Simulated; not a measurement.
**Electrostatic potentials at the O nuclei in WO2 under strain**

Cell: a measured structure from the Crystallography Open Database (COD), relaxed with PBE at fixed cell and then changed (z stretched by 2 %, ions relaxed).

```
CELL_PARAMETERS angstrom
5.57690 0.00000 0.00000
0.00000 4.89860 0.00000
-2.89005 0.00000 4.96909
ATOMIC_POSITIONS crystal
W 0.23013 0.99387 0.01318
W 0.76987 0.49387 0.48682
W 0.76987 0.00613 0.98682
W 0.23013 0.50613 0.51318
O 0.11142 0.22351 0.23081
O 0.88858 0.72351 0.26919
O 0.88858 0.77649 0.76919
O 0.11142 0.27649 0.73081
O 0.39231 0.70288 0.30020
O 0.60769 0.20288 0.19980
O 0.60769 0.29712 0.69980
O 0.39231 0.79712 0.80020
```

Atoms are numbered from 1 in the order listed; like atoms form one site, named after its first atom.

Computed with an electronic-structure code: DFT, PBE, plane waves and PAW, scalar-relativistic, collinear spin, 420 eV cutoff, Γ-centred 8×8×8 k-points, Fermi–Dirac smearing 0.05 eV. Start moments as typed (μB): 2 on each W, none on the rest.

The potential at a nucleus is that of all electrons and the other nuclei. A higher potential binds the core electrons more strongly, so differences between sites of one element are the initial-state part of core-level shifts.

Q: Rank the O sites by the potential at the nucleus, lowest first, and give each against the lowest.
A. atom 5: 3 W at 1.98–2.03 Å; also 1 W at 3.22 Å
B. atom 9: 3 W at 2.02–2.09 Å; also 1 W at 3.35 Å

A: B (0.00 V), A (0.34 V).

The start moments die out, and the run ends without spin.

Cost: the run behind this (12 atoms in its input) needed 3.2 min (wall time) on 4 threads of Intel Xeon Platinum 8259CL (Skylake/Cascade Lake), with a peak memory of 2.7 GiB. Command: `dft run input.yaml --threads 4 --pin off --max-ram 8192MiB --backend cpu --events-out ev --progress --plain --runs-dir out`. The host was shared, and the program was a development build.
